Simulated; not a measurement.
Method: DFT PBE, scalar-relativistic, plane waves, PAW. Cutoff 420 eV, Γ-centred meshes of about 0.25 Å⁻¹ or finer for metals and 0.3 Å⁻¹ for insulators (2π included), Gaussian smearing. No spin polarisation.

All energies are static (0 K, no zero-point motion).

Compare these two cells of Nb₅N, each relaxed at this level.

A. Space group I4/m (No. 87), tetragonal, a = 6.540 Å, c = 4.555 Å. Nb on a site of symmetry 4/m has 2 N at 2.28 Å, 4 Nb at 2.84 Å and 8 Nb at 3.11 Å; around Nb on a site of symmetry m lie 1 N at 2.12 Å and 12 Nb at 2.84–3.11 Å; around N lie 4 Nb at 2.12 Å and 2 Nb at 2.28 Å.

B. Space group I4/mmm (No. 139), tetragonal, a = 3.242 Å, c = 18.248 Å. Nb on a site of symmetry 4mm has 1 N at 2.07 Å, 4 Nb at 2.83 Å and 9 Nb at 3.09–3.33 Å; around Nb on a site of symmetry 4/mmm lie 4 N at 2.29 Å, 12 Nb at 3.09–3.24 Å and 2 Nb at 3.73 Å; around Nb on a second site of symmetry 4mm lie 8 Nb at 2.83 Å, 5 Nb at 3.24–3.33 Å and 1 Nb at 3.73 Å; around N lie 2 Nb at 2.07 Å and 4 Nb at 2.29 Å.

Question: Which form is favoured at zero pressure, and by what margin per atom?

Answer: B is lower, by 87 meV/atom. A has space group I4/m (No. 87), 16.2 Å³/atom and no gap on its mesh; B has space group I4/mmm (No. 139), 16.0 Å³/atom and no gap. Counting Nb atoms around N (those within 1.25 times the shortest such distance or 1.15 times the sum of covalent radii, 1.27 where that leaves under three; a plus sign parts nearer from farther groups), A has N 6 and B has N 2+4. Both come from trial cells of a structure search.

With atoms moved at random, B came back. A had no clear such test and can be a saddle point.

Time and hardware: of two of the runs behind this (PBE cell relaxation; inputs of 6 atoms), the shorter needed 90 s of wall time and the longer 4.6 min, on one thread of Arm Neoverse V1. Launch command: `dft run input.yaml --threads 1 --pin off --max-ram 2560MiB --backend cpu --events-out ev --progress --plain --runs-dir out`. The hosts were shared with other jobs. The program was a development build.
